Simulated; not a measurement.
These are results of an electronic-structure code, DFT PBE, scalar-relativistic, plane waves, PAW, not measurements. Settings: cutoff 420 eV, Γ-centred meshes spaced at most about 0.3 Å⁻¹, and about 0.25 Å⁻¹ or finer for metals (2π included), Gaussian smearing. Collinear spin in cells that started with moments and kept them past the coarse steps, no spin elsewhere.

These are static total energies at zero pressure.

Two relaxed structures of In5O:

A. (no spin)

```cif
data_structure
_symmetry_space_group_name_H-M 'P6/mmm'
_symmetry_Int_Tables_number 191
_cell_length_a 6.0906
_cell_length_b 6.0906
_cell_length_c 8.3656
_cell_angle_alpha 90.000
_cell_angle_beta 90.000
_cell_angle_gamma 120.000
_cell_volume 268.75
loop_
_atom_site_label
_atom_site_type_symbol
_atom_site_symmetry_multiplicity
_atom_site_Wyckoff_symbol
_atom_site_fract_x
_atom_site_fract_y
_atom_site_fract_z
_atom_site_occupancy
In1 In 2 e 0.00000 0.00000 0.75967 1
In2 In 3 g 0.50000 0.00000 0.50000 1
O1 O 1 b 0.00000 0.00000 0.50000 1
```

B. (site moments O 0.8 μB)

```cif
data_structure
_symmetry_space_group_name_H-M 'P6/mmm'
_symmetry_Int_Tables_number 191
_cell_length_a 5.8769
_cell_length_b 5.8769
_cell_length_c 5.6886
_cell_angle_alpha 90.000
_cell_angle_beta 90.000
_cell_angle_gamma 120.000
_cell_volume 170.15
loop_
_atom_site_label
_atom_site_type_symbol
_atom_site_symmetry_multiplicity
_atom_site_Wyckoff_symbol
_atom_site_fract_x
_atom_site_fract_y
_atom_site_fract_z
_atom_site_occupancy
In1 In 3 g 0.50000 0.00000 0.50000 1
In2 In 2 c 0.33333 0.66667 0.00000 1
O1 O 1 a 0.00000 0.00000 0.00000 1
```

Problem. Which would you expect to be lower, and how large is the difference?

Solution. A is lower, by 0.31 eV/atom. A has space group P6/mmm (No. 191), 44.8 Å³/atom and no gap on its mesh; B has space group P6/mmm (No. 191), 28.4 Å³/atom and no gap. Counting In atoms around O (those within 1.25 times the shortest such distance or 1.15 times the sum of covalent radii, 1.27 where that leaves under three; a plus sign parts nearer from farther groups; the shortest distance is added where it exceeds 1.18 times the sum of covalent radii), A has O 2 and B has O 6+12 from 3.4 Å. Their magnetic states differ too. Even the lower one lies +0.07 eV/atom against the reference forms of the elements (uncorrected), a margin that errors in the energy of the gaseous reference can exceed. Both come from invented guesses. A third cell relaxed alike, in R-3m, lies 151 meV/atom below the lower of the two.

Weakly bound directions are ill-defined at this level, which has no dispersion term (P6/mmm at 44.8 Å³/atom), and this can change margins and order among such cells. The magnetic state reached may not be the lowest. Cells relaxed within their symmetry can be saddle points. Some candidate types were left out of the draw beforehand, so a known form may be missing.

Time and hardware: 3 of the runs behind this (PBE cell relaxation; inputs of 6 atoms) took 4 to 9.1 min of wall time each, on one thread of Intel Xeon at 2.5 GHz (Skylake/Cascade Lake). Launch command: `dft run input.yaml --threads 1 --pin off --max-ram 2560MiB --backend cpu --events-out ev --progress --plain --runs-dir out`. The hosts were shared, and the program was a development build.
